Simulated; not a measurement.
The calculation used DFT PBE, scalar-relativistic, plane waves, PAW. Several structures of Ca4Au were relaxed, and the powder pattern of one of them was computed from 10° to 70° in 2θ (λ = 1.5406 Å; lines under 1 % are left out).

Cu Kα1 powder pattern (kinematic, no thermal factors).
2θ (°) (relative intensity): 12.95 (73), 18.43 (25), 22.59 (100), 32.12 (93), 32.22 (78), 34.85 (43), 37.37 (5), 39.55 (3), 39.71 (24), 43.97 (24), 46.13 (33), 50.15 (5), 51.89 (8), 52.02 (22), 53.63 (6), 55.54 (12), 57.20 (4), 57.38 (34), 57.44 (14), 59.16 (9), 63.96 (19), 65.68 (15), 67.19 (2), 67.41 (9), 68.65 (2), 68.98 (6)

Problem. Which structure gives it?
A.

```
Ca Au
1.0
     5.80381    0.00000    0.00000
     0.00000    5.80381    0.00000
     0.00000    0.00000    5.80381
Ca Au
4 1
Direct
  0.00000 0.50000 0.50000
  0.50000 0.00000 0.50000
  0.50000 0.50000 0.00000
  0.00000 0.00000 0.00000
  0.50000 0.50000 0.50000
```

B.

```
Ca Au
1.0
    -3.58813    3.58813    3.58813
     3.58813   -3.58813    3.58813
     3.58813    3.58813   -3.58813
Ca Au
4 1
Direct
  0.00000 0.00000 0.50000
  0.50000 0.00000 0.00000
  0.00000 0.50000 0.00000
  0.50000 0.50000 0.50000
  0.00000 0.00000 0.00000
```

C.

```
Ca Au
1.0
     5.55270    0.00000    0.00000
    -2.77635    4.80878    0.00000
     0.00000    0.00000    6.83041
Ca Au
4 1
Cartesian
  0.0000 3.2059 5.2183
  0.0000 3.2059 1.6121
  2.7763 1.6029 1.6121
  2.7763 1.6029 5.2183
  0.0000 0.0000 0.0000
```

D.

```
Ca Au
1.0
    -1.84103    3.58560    6.93650
     1.84103   -3.58560    6.93650
     1.84103    3.58560   -6.93650
Ca Au
4 1
Direct
  0.11499 0.37127 0.74372
  0.88501 0.62873 0.25628
  0.37244 0.62873 0.74372
  0.62756 0.37127 0.25628
  0.00000 0.00000 0.00000
```

Solution. C. Its strongest line, at 2θ = 22.59°, has d = λ/(2 sin θ) = 3.932 Å and is the (1 0 1) reflection of the conventional P6/mmm cell with a = 5.553 Å, c = 6.830 Å. The others have their strongest lines at 15.3° (A); 17.5° (B); 13.9° (D).

The cells needn't be stable.
